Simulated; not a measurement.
Runs of the program on CuS. All rows change the cell; the cell of one of them follows. It takes space group P-6m2 (No. 187, hexagonal). The conventional cell has a = 3.436 Å, b = 3.436 Å, c = 3.353 Å, α = 90.00°, β = 90.00°, γ = 120.00°. Around Cu (site symmetry -6m2) lie 6 S at 2.60 Å. Around S (site symmetry -6m2) lie 6 Cu at 2.60 Å. Measurements of this composition are mostly on another form, of space group No. 194.

```csv
level,spin,U,k mesh,cutoff (eV),gap on the mesh (eV),pressure (GPa),moment (μB),largest force (eV/Å)
r2SCAN+U,"collinear, antiferromagnetic start",Cu d U = 5 eV,6 × 3 × 6,500,none,-9.4,0.00,-
PBEsol+U,"collinear, antiferromagnetic start",Cu d U = 4 eV,6 × 3 × 6,420,none,-12.5,0.00,-
r2SCAN+U,"collinear, antiferromagnetic start",Cu d U = 7 eV,6 × 6 × 6,500,none,(b),0.00,0.03
PBEsol+U,"collinear, ferrimagnetic start",Cu d U = 4 eV,6 × 6 × 6,420,none,-12.5,0.24,0.03
PBEsol+U,"collinear, antiferromagnetic start",Cu d U = 7 eV,6 × 3 × 6,420,none,(a),0.00,0.02
```

Alike in all rows: task single point; potentials or basis built-in PAW; cell another cell of the same crystal, with 4 atoms; smearing gaussian 0.05 eV.

Problem. Fill in the values left out.

Solution. (a) -11.2; (b) -8.5.

Caveats: the magnetic or orbital state may not be the lowest; the PAW data sets come from PBE, with cores solved anew for the run's functional, which leaves a small shift of forces and pressure.

A k mesh can miss the band edges.

A gap of «none» marks a metal or a gap under the smearing width.

Not every run made on this cell is shown here.

Wall times with 4 atoms in the input: PBEsol+U single point (3 runs), 5.4 to 19 s each; r2SCAN+U single point (2 runs), 40 to 52 s each. They ran on 2 threads of Arm Neoverse V2. Launch command: `dft run input.yaml --threads 2 --pin off --max-ram 5632MiB --backend cpu --events-out ev --progress --plain --runs-dir out`. This isn't a like-for-like benchmark. The hosts were shared with other jobs. The program was a development build.
